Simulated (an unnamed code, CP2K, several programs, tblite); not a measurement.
Energy against volume for Al2InN3, ordered on the zincblende lattice (Imm2) with 6 atoms a cell, at fixed shape and fractional coordinates, computed by several methods (PBE and r2SCAN, where shown, with plane waves in the unnamed code); the cell shown is that of r2SCAN. With free coordinates or axes held, a curve is too stiff, and on another method's shape its minimum isn't the method's own volume. Space group Imm2 (No. 44), orthorhombic; conventional cell a = 3.212 Å, b = 9.715 Å, c = 4.579 Å, 11.91 Å³ an atom. Al has 4 N at 1.88–1.92 Å; N has 3 Al at 1.89–1.92 Å and 1 In at 2.17 Å; In has 4 N at 2.13–2.17 Å; N has 2 Al at 1.88 Å and 2 In at 2.13 Å. The cell comes from a prototype generator: it can be a known phase or a hypothetical one. Spin polarisation is off. Energies count from each curve's lowest point; fits are third-order Birch-Murnaghan.

```cif
data_structure
_symmetry_space_group_name_H-M 'Imm2'
_symmetry_Int_Tables_number 44
_cell_length_a 3.2116
_cell_length_b 9.7153
_cell_length_c 4.5792
_cell_angle_alpha 90.000
_cell_angle_beta 90.000
_cell_angle_gamma 90.000
_cell_volume 142.88
loop_
_atom_site_label
_atom_site_type_symbol
_atom_site_symmetry_multiplicity
_atom_site_Wyckoff_symbol
_atom_site_fract_x
_atom_site_fract_y
_atom_site_fract_z
_atom_site_occupancy
Al1 Al 4 d 0.50000 0.17039 0.50122 1
N1 N 4 d 0.00000 0.18316 0.27418 1
In1 In 2 a 0.00000 0.00000 0.00315 1
N2 N 2 b 0.50000 0.00000 0.69606 1
```

PBE, on the shape of its own relaxed cell:
```tsv
V (Å³/atom)	E (meV/atom)
11.472	25.56
11.838	6.06
12.204	0.00
12.570	5.44
12.936	20.74
```
V₀ = 12.20 Å³ an atom and B₀ = 167 GPa.

Question: GFN2-xTB (tblite), on the shape of the cell shown, as a cluster of 72 atoms at the zone centre, gives

| V (Å³/atom) | E (meV/atom) |
| --- | --- |
| 10.478 | 28.91 |
| 11.192 | 0.00 |
| 11.907 | 17.15 |
| 12.621 | 65.44 |
| 13.335 | 134.87 |

What equilibrium volume and bulk modulus follow?

Answer: V₀ = 11.24 Å³ an atom and B₀ = 156 GPa.

Question: PBE/SZV (CP2K), on the shape of the cell shown, gives

| V (Å³/atom) | E (meV/atom) |
| --- | --- |
| 10.478 | 305.98 |
| 11.192 | 135.10 |
| 11.907 | 39.55 |
| 12.621 | 0.00 |
| 13.335 | 2.23 |

What equilibrium volume and bulk modulus follow?

Answer: V₀ = 12.93 Å³ an atom and B₀ = 149 GPa.

PBE/DZVP (CP2K), on the shape of the cell shown:
```
V (Å³/atom)  E (meV/atom)
     10.478        168.11
     11.192         50.40
     11.907          0.22
     12.621          0.00
     13.335         36.80
```
V₀ = 12.26 Å³ an atom and B₀ = 165 GPa.

light PBE (260 eV, its own mesh), on the shape of the cell shown:
```csv
V (Å³/atom),E (meV/atom)
10.954,86.32
11.430,31.84
11.907,7.47
12.383,0.00
12.859,16.00
13.335,42.24
```
The points scatter about a smooth fit, as a low cutoff and a light mesh can make them, so no fit is quoted.

Wall time of the runs, where recorded: PBE single point in the unnamed code (11 runs, 6 atoms), 1 to 7.8 s each on 2 threads. They ran on Arm Neoverse V1. The times give a sense of scale. The hosts were shared, and the unnamed code was a development build.
